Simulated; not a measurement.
The calculation used DFT PBE, scalar-relativistic, plane waves, PAW. Cutoff 420 eV, Γ-centred meshes of about 0.25 Å⁻¹ or finer for metals and 0.3 Å⁻¹ for insulators (2π included), Gaussian smearing. No spin polarisation.

These are static total energies at zero pressure.

Two relaxed structures of ZrH4:

1.

```cif
data_structure
_symmetry_space_group_name_H-M 'C2'
_symmetry_Int_Tables_number 5
_cell_length_a 5.6409
_cell_length_b 3.5864
_cell_length_c 3.6645
_cell_angle_alpha 90.000
_cell_angle_beta 114.167
_cell_angle_gamma 90.000
_cell_volume 67.64
loop_
_atom_site_label
_atom_site_type_symbol
_atom_site_symmetry_multiplicity
_atom_site_Wyckoff_symbol
_atom_site_fract_x
_atom_site_fract_y
_atom_site_fract_z
_atom_site_occupancy
Zr1 Zr 2 a 0.50000 0.36996 0.00000 1
H1 H 4 c 0.60316 0.82592 0.81363 1
H2 H 4 c 0.69356 0.23910 0.61326 1
```

2.

```cif
data_structure
_symmetry_space_group_name_H-M 'P-6m2'
_symmetry_Int_Tables_number 187
_cell_length_a 3.3584
_cell_length_b 3.3584
_cell_length_c 4.1111
_cell_angle_alpha 90.000
_cell_angle_beta 90.000
_cell_angle_gamma 120.000
_cell_volume 40.16
loop_
_atom_site_label
_atom_site_type_symbol
_atom_site_symmetry_multiplicity
_atom_site_Wyckoff_symbol
_atom_site_fract_x
_atom_site_fract_y
_atom_site_fract_z
_atom_site_occupancy
Zr1 Zr 1 b 0.00000 0.00000 0.50000 1
H1 H 2 h 0.33333 0.66667 0.73053 1
H2 H 1 a 0.00000 0.00000 0.00000 1
H3 H 1 f 0.66667 0.33333 0.50000 1
```

**Question.** Which is lower in energy, and by how much?

**Answer.** Cell 2 is lower, by 17 meV/atom. Cell 1 has space group C2 (No. 5), 6.8 Å³/atom and no gap on its mesh; cell 2 has space group P-6m2 (No. 187), 8.0 Å³/atom and no gap. Counting H atoms around Zr (those within 1.25 times the shortest such distance or 1.15 times the sum of covalent radii), cell 1 has Zr 12 and cell 2 has Zr 11. The lower one is the more open, so pressure narrows the difference. In cell 1, around Zr lie 12 H at 1.95–2.22 Å; H on its first site has 1 H at 1.82 Å, 2 Zr at 1.95–2.06 Å, 1 H at 1.96 Å, 3 H at 2.11–2.14 Å, 1 Zr at 2.22 Å and 5 H at 2.30–2.44 Å; H on its second site is surrounded by 1 H at 1.82 Å, 2 H at 1.96–1.99 Å, 3 Zr at 2.11–2.18 Å, 3 H at 2.14–2.18 Å and 3 H at 2.30–2.35 Å. In cell 2, Zr has 3 H at 1.94 Å and 8 H at 2.06–2.16 Å; around H on a site of symmetry 3m lie 1 H at 1.90 Å, 3 Zr at 2.16 Å and 7 H at 2.16–2.23 Å; H on a site of symmetry -6m2 is surrounded by 2 Zr at 2.06 Å and 6 H at 2.23 Å; 1 more site not described. Both come from trial cells of a structure search, whose lowest cell (Cmcm, 7.4 Å³/atom) lies 87 meV/atom below the lower of the two.

For metals, differences of a few meV/atom aren't resolved. The zero gap of C2 may come from the functional, which often closes small gaps, or the cell may be a true semimetal. With hydrogen, zero-point motion can shift such differences by 10 meV/atom or more. Trial moments fell under 0.15 μB along the way in C2 and P-6m2; another start might hold them. With atoms moved at random, cell 2 (by 49 meV/atom) fell into a lower structure. Cell 1 had no clear such test and can be a saddle point. Some types were kept out of the candidates beforehand, so the set may lack a known form.

Wall-clock times, where recorded: PBE single point (2 runs, 5 atoms), 1.4 to 3.1 s each; PBE cell relaxation (3 runs, 5 to 10 atoms), 8.9 to 23 s each. They ran on one thread of AMD EPYC 9R45 (Zen 5). Launch command: `dft run input.yaml --threads 1 --pin off --max-ram 2560MiB --backend cpu --events-out ev --progress --plain --runs-dir out`. The times give a sense of scale, and aren't a controlled comparison. The hosts were shared, so the times are rough. The program was a development build.
